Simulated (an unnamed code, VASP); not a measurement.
**MnO: VASP and the unnamed code over several settings**

```
Mn O
1.0
     1.48474    2.57165    0.00000
    -4.45423    2.57165    0.00000
     0.00000    0.00000    2.89807
Mn O
2 2
Cartesian
  0.0000 0.0000 0.0000
  -1.4847 2.5717 0.0000
  -2.9695 3.4289 1.4490
  -1.4847 0.8572 1.4490
```

Measurements of this composition are mostly on another form, of space group No. 225.

Single points on this cell with VASP 6.6.1 and the unnamed code. Each row is one pair of runs. Alike in all rows: k mesh: 6 × 4 × 7; smearing: gaussian, width 0.05 eV; VASP's potentials, cutoff: VASP PAW LDA potentials, release 64 (Mn_pv, O), 520 eV; the unnamed code's potentials, cutoff: unnamed-code PAW, 420 eV.

```csv
level,spin,"gap on the k mesh at the Fermi level (eV), VASP","gap on the k mesh at the Fermi level (eV), the unnamed code","pressure (GPa), VASP","pressure (GPa), the unnamed code","largest component of the traceless stress (GPa), VASP","largest component of the traceless stress (GPa), the unnamed code"
LDA,"collinear, ferrimagnetic start",none,none,-21.6,-21.3,7.88,8.08
LDA+U (Mn d U = 6 eV),"collinear, antiferromagnetic start",?,0.96,?,-5.2,?,13.06
LDA+U (Mn d U = 6 eV),"collinear, ferrimagnetic start",1.04,0.96,-7.9,-5.2,13.13,13.06
```

Question: Fill in what VASP gave in row 2.

Answer: gap on the k mesh at the Fermi level (eV): 1.04; pressure (GPa): -7.9; largest component of the traceless stress (GPa): 13.13.

A gap of «none» marks a metal or a gap that the smearing closes.

Caveats: so large a pressure means that the cell lies far from this level's equilibrium, or that cutoff or potentials fall short (some rows); semilocal functionals often make such compounds metallic where correlation or magnetic order opens a gap, which also shifts bond lengths (some rows); an odd mesh through Γ misses points on the zone boundary, where band edges often lie (VASP); the pressure holds a Pulay correction of +0.8 GPa for the finite cutoff (unnamed code); the PAW data sets come from PBE, with cores solved anew for the run's functional, which leaves a small shift of forces and pressure (unnamed code); the magnetic or orbital state may not be the lowest (unnamed code); odd divisions of the mesh miss points on the zone boundary, where band edges often lie, so the gap on the mesh can be too wide (unnamed code).

Wall times: LDA+U single point in the unnamed code (2 runs), 5 to 9.3 s each on 2 threads; LDA single point in the unnamed code, 9.5 s on 2 threads. They ran on Arm Neoverse V2 or Intel Xeon 6975P-C (Granite Rapids). The times give a sense of scale, and aren't a controlled comparison. The hosts were shared, and the unnamed code was a development build.
